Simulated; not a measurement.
Theory: DFT PBE, scalar-relativistic, plane waves, PAW. Settings: cutoff 420 eV, Γ-centred meshes spaced at most about 0.3 Å⁻¹, and about 0.25 Å⁻¹ or finer for metals (2π included), Gaussian smearing. No spin polarisation.

These are static total energies at zero pressure.

Question: Which of these relaxed structures of Ga4As3N is the lowest in energy?
A.

Space group I4/mmm (No. 139). a = 5.021 Å, b = 5.021 Å, c = 11.186 Å, α = 90.00°, β = 90.00°, γ = 90.00°
```csv
atom,site,symmetry,x,y,z
Ga,4c,mmm.,0.5000,0.0000,0.0000
Ga,4e,4mm,0.5000,0.5000,0.3239
As,4d,-4m2,0.5000,0.0000,0.2500
As,2b,4/mmm,0.5000,0.5000,0.0000
N,2a,4/mmm,0.0000,0.0000,0.0000
```

B.

Space group Pm-3m (No. 221). a = 5.195 Å, b = 5.195 Å, c = 5.195 Å, α = 90.00°, β = 90.00°, γ = 90.00°
```
atom  site  symmetry       x       y       z
  Ga    3c    4/mm.m  0.0000  0.5000  0.5000
  Ga    1a      m-3m  0.0000  0.0000  0.0000
  As    3d    4/mm.m  0.5000  0.0000  0.0000
   N    1b      m-3m  0.5000  0.5000  0.5000
```

C.

Space group P4/mmm (No. 123). a = 3.653 Å, b = 3.653 Å, c = 10.859 Å, α = 90.00°, β = 90.00°, γ = 90.00°
| atom | site | symmetry | x | y | z |
| --- | --- | --- | --- | --- | --- |
| Ga | 2g | 4mm | 0.0000 | 0.0000 | 0.1793 |
| Ga | 1d | 4/mmm | 0.5000 | 0.5000 | 0.5000 |
| Ga | 1c | 4/mmm | 0.5000 | 0.5000 | 0.0000 |
| As | 2h | 4mm | 0.5000 | 0.5000 | 0.2332 |
| As | 1b | 4/mmm | 0.0000 | 0.0000 | 0.5000 |
| N | 1a | 4/mmm | 0.0000 | 0.0000 | 0.0000 |

D.

Space group Cmmm (No. 65). a = 8.425 Å, b = 10.653 Å, c = 3.120 Å, α = 90.00°, β = 90.00°, γ = 90.00°
| atom | site | symmetry | x | y | z |
| --- | --- | --- | --- | --- | --- |
| Ga | 4g | 2mm | 0.8247 | 0.0000 | 0.0000 |
| Ga | 4j | m2m | 0.5000 | 0.7635 | 0.5000 |
| As | 4e | ..2/m | 0.2500 | 0.2500 | 0.0000 |
| As | 2c | mmm | 0.5000 | 0.0000 | 0.5000 |
| N | 2d | mmm | 0.0000 | 0.0000 | 0.5000 |

Answer: A. The next of these, C, lies 29 meV/atom higher. All come from invented guesses. Even the lowest of the cells shown lies +0.13 eV/atom against the elements.

The k mesh leaves some 4 meV/atom of noise in the energy of each metallic cell. Cells relaxed within their symmetry can be saddle points. Some candidate types were left out of the draw beforehand, so a known form may be missing.
